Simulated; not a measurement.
## MnN: single point with PBE

MnN:

```
Mn N
1.0
     0.00000    2.40920    2.40920
     2.40920    0.00000    2.40920
     2.40920    2.40920    0.00000
Mn N
1 1
Cartesian
  0.0000 0.0000 0.0000
  1.2046 1.2046 1.2046
```

Measurements of this composition are mostly on another form, of space group No. 139.

| Item | Value |
| --- | --- |
| Program | unnamed code |
| Task | single point |
| Functional | PBE |
| Potentials or basis | built-in PAW |
| Cutoff | 420 eV (not typed: the program's choice for these potentials) |
| k mesh | 10 × 10 × 10 |
| Occupations | fermi-dirac, width 0.05 eV |
| Spin | collinear spin, ferromagnetic start |
| Starting moments | [5.5, 0.0] μB |

- Pressure: -22.0 GPa
- Band gap on the k mesh: none (metal or under the smearing width)
- Net moment: 3.65 μB per cell
- Absolute moment: 3.95 μB per cell
- Site moments: Mn +3.26; N -0.14 μB

Levels at points of the mesh, in eV from the Fermi level:
Spin up:
| k point | band 8 | band 9 | band 10 | band 11 | band 12 | band 13 | band 14 | band 15 | band 16 | band 17 |
| --- | --- | --- | --- | --- | --- | --- | --- | --- | --- | --- |
| (0.00, 0.00, 0.00) | -4.76 | -2.70 | -2.70 | 1.41 | 1.79 | 1.79 | 1.79 | 12.22 | 12.22 | 12.22 |
| (0.00, 0.00, -0.50) | -4.44 | -2.48 | -2.48 | -1.98 | 0.70 | 0.70 | 5.73 | 7.54 | 11.88 | 11.88 |
| (0.00, -0.50, -0.50) | -3.54 | -2.77 | -2.41 | -1.43 | -0.96 | -0.96 | 5.04 | 9.65 | 10.22 | 13.50 |
Spin down:
```tsv
k point	band 6	band 7	band 8	band 9	band 10	band 11
(0.00, 0.00, 0.00)	-3.48	-3.48	-3.48	1.11	1.11	2.08
(0.00, 0.00, -0.50)	-4.89	-3.19	-3.19	1.05	1.25	1.25
(0.00, -0.50, -0.50)	-4.91	-2.85	-2.85	-0.15	1.54	1.63
```

Wall time 2.7 s on 2 threads of Arm Neoverse V2 (shared host), peak memory 0.32 GiB.

Caveat: the pressure holds a Pulay correction of +0.4 GPa for the finite cutoff; a cell with one magnetic atom can't hold antiferromagnetic order, which such compounds often take. With open d or f shells a metallic result of PBE can be an artefact of self-interaction; +U or a hybrid may open a gap.
